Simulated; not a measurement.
Method: DFT PBE, scalar-relativistic, plane waves, PAW. Plane waves to 420 eV, a 12×12×12 mesh through Γ for the 5-atom cell and 0.10 eV Gaussian smearing; no spin polarisation.

The zero of energy is the elements' standard structures at the same level; no fitted shifts are applied.

Question: Give a relaxed trial structure of a trigonal metal made of As, Mg and Ti, with a formation energy near −0.49 eV/atom and a density near 3.91 g/cm³, in a cell of 5 atoms.

Answer: Mg2TiAs2, space group R-3m (No. 166). Mg is surrounded by 3 As at 2.72 Å and 1 Ti at 3.23 Å; Ti is surrounded by 6 As at 2.61 Å and 2 Mg at 3.23 Å; As has 3 Ti at 2.61 Å and 3 Mg at 2.72 Å.

```
Mg Ti As
1.0
     1.83595    1.05999    8.95276
    -1.83595    1.05999    8.95276
     0.00000   -2.11997    8.95276
Mg Ti As
2 1 2
Direct
  0.87992 0.87992 0.87992
  0.12008 0.12008 0.12008
  0.00000 0.00000 0.00000
  0.72324 0.72324 0.72324
  0.27676 0.27676 0.27676
```

The volume per atom is 20.91 Å³, the density is 3.91 g/cm³ and the energy over the elements is −0.49 eV/atom. The gap on the 12×12×12 mesh of the 5-atom cell is 0 eV (a metal).

It was reached by relaxing an invented guess, and it needn't be the stable form of this composition. The answer needn't be unique; the calculation gave this one.

The reference form of As is held partly by dispersion forces, which this level lacks. Symmetry constrained the relaxation, so the result can be a saddle point.

Wall-clock times with 5 atoms in the input, where recorded: PBE single point (2 runs), 3.2 to 14 s each; PBE cell relaxation (2 runs), 81 s to 2.1 min each. They ran on one thread of Intel Xeon 6975P-C (Granite Rapids). Launch command: `dft run input.yaml --threads 1 --pin off --max-ram 2560MiB --backend cpu --events-out ev --progress --plain --runs-dir out`. Each time covers all that its run computed. The hosts were shared with other jobs. The program was a development build.
